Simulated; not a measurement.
## What a trial cell of Be3Cl relaxes into

These are results of an electronic-structure code, DFT PBE, scalar-relativistic, plane waves, PAW, not measurements. Cutoff 420 eV, Gaussian smearing, Γ-centred meshes. Cell and atoms relax first on a coarse mesh, the cell is then made exact in the group found at 0.06 to 0.08 Å, and last on a converged mesh; the steps can't lower the symmetry of their start. No spin polarisation.

The cell of Be3Cl is invented: random cell by space group and Wyckoff sites (R-3m, No. 166). Its size is a rough estimate.

```
CELL_PARAMETERS angstrom
1.98671 1.14703 3.95472
-1.98671 1.14703 3.95472
0.00000 -2.29405 3.95472
ATOMIC_POSITIONS crystal
Be 0.66479 0.66479 0.66479
Be 0.33521 0.33521 0.33521
Be 0.00000 0.00000 0.00000
Cl 0.50000 0.50000 0.50000
```

The zero of energy is the elements' standard structures at the same level (Cl₂ as a molecule); no fitted shifts are applied.

Question: What does it relax into?

Answer: The symmetry stays R-3m (No. 166). The volume per atom grows by 8.5 %, from 13.5 to 14.7 Å³. The shortest distance goes from 1.96 Å (Be–Cl) to 2.07 Å (Be–Cl). The ratio c/a of the conventional cell changes by a factor of 1.33. Conventional cell: a = 3.708 Å, c = 14.773 Å. Around Be on a site of symmetry 3m lie 1 Cl at 2.07 Å and 6 Be at 2.18–2.28 Å; around Be on a site of symmetry -3m lie 6 Be at 2.18 Å; Cl is surrounded by 2 Be at 2.07 Å.

```
Be Cl
1.0
     1.85424    1.07055    4.92444
    -1.85424    1.07055    4.92444
     0.00000   -2.14110    4.92444
Be Cl
3 1
Cartesian
  0.0000 0.0000 9.4537
  0.0000 0.0000 5.3197
  0.0000 0.0000 0.0000
  0.0000 0.0000 7.3867
```

Question: How does it come out in energy, and is it a metal?

Answer: The formation energy is +0.05 eV/atom. The gap on the 12×12×12 mesh of the 4-atom cell is 0 eV (a metal).

The separate elements lie lower, so it is unstable against them.

The last run used Gaussian smearing of 0.10 eV. An odd number of electrons in the primitive cell allows no gap without spin; a larger cell or a magnetic state could open one. Symmetry constrained the relaxation, so the result can be a saddle point. Another cell of the same search, in P1, lies 248 meV/atom lower, so this cell isn't the stable form at this level.

Run times: 3 of the runs behind this (PBE cell relaxation; inputs of 4 to 16 atoms) took 10 s to 2.6 min of wall time each, on 1 to 4 threads of Arm Neoverse V2. Launch command of the longest: `dft run input.yaml --threads 4 --pin off --max-ram 10240MiB --backend cpu --events-out ev --progress --plain --runs-dir out`. The hosts were shared, and the program was a development build.
